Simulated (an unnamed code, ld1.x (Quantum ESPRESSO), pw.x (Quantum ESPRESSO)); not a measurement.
**Equation-of-state test of one PAW potential (fluorine)**

ld1.x (Quantum ESPRESSO) 7.5 input, shortened:

```
&input
   title='F', zed=9., rel=1, dft='PBE', iswitch=3,
   config='[He] 2s2 2p4.5'
 /
 &inputp
   pseudotype=3, lpaw=.true., tm=.true., lloc=-1, rcloc=1.15,
   nlcc=.true., new_core_ps=.true., rcore=0.40,
   which_augfun='BESSEL', rmatch_augfun=0.50
 /
4
2S  1  0   2.00   0.00  0.70  0.80  0.0
2S  1  0   0.00  -2.30  0.70  0.80  0.0
2P  2  1   4.50   0.00  1.20  1.65  0.0
2P  2  1   0.00   0.70  1.20  1.65  0.0
 &test
   configts(1)='2s2 2p4.5'
 /
```

Crystal test: bcc F in pw.x 7.5, no spin, 17³ k-points, Fermi–Dirac smearing 0.01 Ry, cutoffs 70/560 Ry. The lattice is a test structure that the element need not adopt, and mesh and smearing are coarse.

pw.x input:

```
&control
  calculation='scf', prefix='x', pseudo_dir='./', outdir='./tmp', tstress=.true., disk_io='low'
/
&system
  ibrav=0, nat=1, ntyp=1, ecutwfc=70, ecutrho=560, nbnd=11,
  occupations='smearing', smearing='fd', degauss=0.01
/
&electrons
  conv_thr=1e-09, mixing_beta=0.4, electron_maxstep=70
/
ATOMIC_SPECIES
F 1.0 F.UPF
CELL_PARAMETERS angstrom
  -1.37197683 1.37197683 1.37197683
  1.37197683 -1.37197683 1.37197683
  1.37197683 1.37197683 -1.37197683
ATOMIC_POSITIONS crystal
F 0.0000 0.0000 0.0000
K_POINTS automatic
17 17 17 0 0 0
```

```bash
pw.x < F.scf.in > F.scf.out
```

Problem. How does the run end?

Solution. Failed: no self-consistency to 1e-9 Ry within 70 iterations. Atomic configuration tests: test run stopped at test 1 of 7 (negative rho). The log shows:

```
     using ibrav=0 with symmetry is DISCOURAGED, use correct ibrav instead
     lattice parameter (alat)  =       4.4906  a.u.
     unit-cell volume          =      69.7103 (a.u.)^3
     number of electrons       =         7.00
     number of Kohn-Sham states=           11
     kinetic-energy cutoff     =      70.0000  Ry
     charge density cutoff     =     560.0000  Ry
     scf convergence threshold =      1.0E-09
     Exchange-correlation= SLA  PW   PBX  PBC
     number of k points=   165  Fermi-Dirac smearing, width (Ry)=  0.0100
     iteration #  1     ecut=    70.00 Ry     beta= 0.40
     total energy              =     -59.08970158 Ry
     estimated scf accuracy    <       0.25621598 Ry
     iteration #  2     ecut=    70.00 Ry     beta= 0.40
     total energy              =     -59.13767006 Ry
     estimated scf accuracy    <       0.00229637 Ry
     iteration #  3     ecut=    70.00 Ry     beta= 0.40
     total energy              =     -59.14686130 Ry
     estimated scf accuracy    <       0.00626406 Ry
     iteration #  4     ecut=    70.00 Ry     beta= 0.40
     total energy              =     -59.14386105 Ry
     estimated scf accuracy    <       0.00632825 Ry
     [... 62 iterations left out ...]
     iteration # 67     ecut=    70.00 Ry     beta= 0.40
     c_bands:  1 eigenvalues not converged
     total energy              =     -59.15285131 Ry
     estimated scf accuracy    <       0.00876052 Ry
     iteration # 68     ecut=    70.00 Ry     beta= 0.40
     total energy              =     -59.23688427 Ry
     estimated scf accuracy    <       0.00787275 Ry
     iteration # 69     ecut=    70.00 Ry     beta= 0.40
     c_bands:  1 eigenvalues not converged
     total energy              =     -61.56896756 Ry
     estimated scf accuracy    <       0.02981254 Ry
     iteration # 70     ecut=    70.00 Ry     beta= 0.40
     negative rho (up, down):  1.572E-04 0.000E+00
     total energy              =     -12.42118895 Ry
     estimated scf accuracy    <       0.69451808 Ry
     convergence NOT achieved after  70 iterations: stopping
```
